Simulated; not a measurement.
input.yaml

```yaml
crystal:
  lattice:
    - [0.0, 2.6869937657, 2.6869937657]
    - [2.6869937657, 0.0, 2.6869937657]
    - [2.6869937657, 2.6869937657, 0.0]
  atoms:
    - { symbol: P, position: [0.125, 0.125, 0.125] }
    - { symbol: P, position: [0.875, 0.875, 0.875] }
hamiltonian:
  xc: pbesol
  pseudopotentials:
    kind: paw
    paw:
      P: "pseudopotentials/P.paw"
basis:
  ecutwfc: 420
  fft_grid_basis: typed
kpoints:
  mp_grid: { grid: [17, 17, 17], shift: [0, 0, 0] }
magnetization:
  spin_polarized: false
scf:
  occupations: { method: fermi_dirac, width: 0.1 }
```

and its output:

```
Warning: the record states the generating functional pbe (its physics header spells it `PBE`), which answers neither for hamiltonian.xc's functional nor for the pbesol family's — results may be inconsistent (PPs are generated against a specific XC)
Engine: dft, aarch64-unknown-linux-gnu
Pseudopotentials: kind: paw
Pseudopotential: P, paw, valence charge 5, recommended cutoff 420 eV (normal) 
Functional definition: PBEsol
  exchange = pbesol_x
  correlation = pbesol_c
Crystal: 2 atoms, lattice volume = 38.800 Å³
Basis set: ecut = 420 eV, 749 PW (Γ)
Bands: 9, of which v1, the nominal top of the filled ones, is band 5 counted from 1 (4 counted from 0)
Symmetry: 48 space group operations
Space group: Fd-3m (ITA 227), of the structure as read, at distance tolerance 3.4e-5 Å
k-points: 165 of 4913
Non-local potential: P, projectors of the file, l = 0: 2, l = 1: 2, l = 2: 2
PAW form: soft (Blöchl's): semilocal exchange-correlation on the pseudo side does not see the compensation charge
PAW frozen core: P, regenerated for the run's functional, and the local potential with it (the file was generated under x = pbe(κ = 0.804, μ = 0.2195149727645171), c = pbe(β = 0.06672455060314922))
PAW one-centre angular grid: P, 110 points (default); XC on 64 Gauss nodes
Initial density: superposition of atomic densities (neutral atoms: chi_scale 0, normalization atom), corrected by the library's trained network
Initial wavefunctions: pseudopotential atomic-orbital guess
Functional: x = pbesol(κ = 0.804, μ = 0.12345679012345678), c = pbesol(β = 0.046)
SCF iter   1: F=—  HF=-1479.036477 eV  |F-HF|=—  |Δ(HF+E_count)|=         —  Δρ=3.22e-3  dr2=4.98e-3  ethr=1.77e-3  ⟨swp⟩=6.2  Hψ=12332  notcnv=0
SCF iter   2: F=—  HF=-1479.035756 eV  |F-HF|=—  |Δ(HF+E_count)|=   7.22e-4  Δρ=1.99e-3  dr2=2.22e-3  ethr=4.98e-5  ⟨swp⟩=2.0  Hψ=3364  notcnv=0
SCF iter   3: F=—  HF=-1479.035303 eV  |F-HF|=—  |Δ(HF+E_count)|=   4.53e-4  Δρ=1.77e-4  dr2=1.09e-5  ethr=2.22e-5  ⟨swp⟩=2.3  Hψ=2368  notcnv=0
SCF iter   4: F=—  HF=-1479.035306 eV  |F-HF|=—  |Δ(HF+E_count)|=   2.88e-6  Δρ=3.77e-5  dr2=4.10e-7  ethr=1.09e-7  ⟨swp⟩=3.0  Hψ=2694  notcnv=0
iter 5 did not close the SCF: its close was put off for the readings that it lacked (scf_convergence_deferred on its scf_iter line)
SCF iter   5: F=-1479.035306 eV  HF=-1479.035306 eV  |F-HF|=2.41e-9  |Δ(HF+E_count)|=   4.15e-7  Δρ=7.73e-6  dr2=1.76e-8  ethr=4.10e-9  ⟨swp⟩=2.0  Hψ=2363  notcnv=0
SCF iter   6: F=-1479.035306 eV  HF=-1479.035306 eV  |F-HF|=3.77e-11  |Δ(HF+E_count)|=  4.37e-10  Δρ=1.49e-6  dr2=4.39e-10  ethr=1.76e-10  ⟨swp⟩=1.0  Hψ=4520  notcnv=0
SCF 1 converged in 6 iterations: F = -1479.035306 eV  dr2 = 4.39e-10
SCF converged after 6 iterations
Free energy (F): -1479.035306 eV
Harris-Foulkes:  -1479.035306 eV  (|F-HF|=3.77e-11)
Internal energy: -1478.999096 eV  (E = F + TS)
E sigma→0 (E₀):  -1479.017201 eV
Entropy (-TS):   -0.036210 eV (-18.105 meV/atom)
Fermi energy:    7.554782 eV
--- Per-component energies (eV) ---
  E_band       = 6.991298
  E_kinetic    = 138.908688
  E_local      = -127.647016  (includes V_loc(G=0)·N_el)
  E_nonlocal   = 68.163423
  E_hartree    = 31.451776
  E_xc         = -120.981916
  E_vxc        = -120.107428  (∫ρ·V_xc dr)
  E_paw        = -1108.136966  (= ΣΔE_a)
  E_vpaw       = -15.229866  (= ΣTr[D̂ρ^β])
  E_aug_tail   = 0.000007  (compensation charges beyond the density's cutoff)
  E_ewald      = -360.849284
  E_core_change = 0.092192  (= ΣΔE_core)
  E_smearing   = -0.036210  (= −TS)
  E_closure    = 0.000000  (closes the sum)
  Σ components = -1479.035306   (vs F -1479.035306, Δ=0.00e0)
```

The run behind this (2 atoms in its input) took 1.8 s on 2 threads (processor not recorded). The program was a development build.
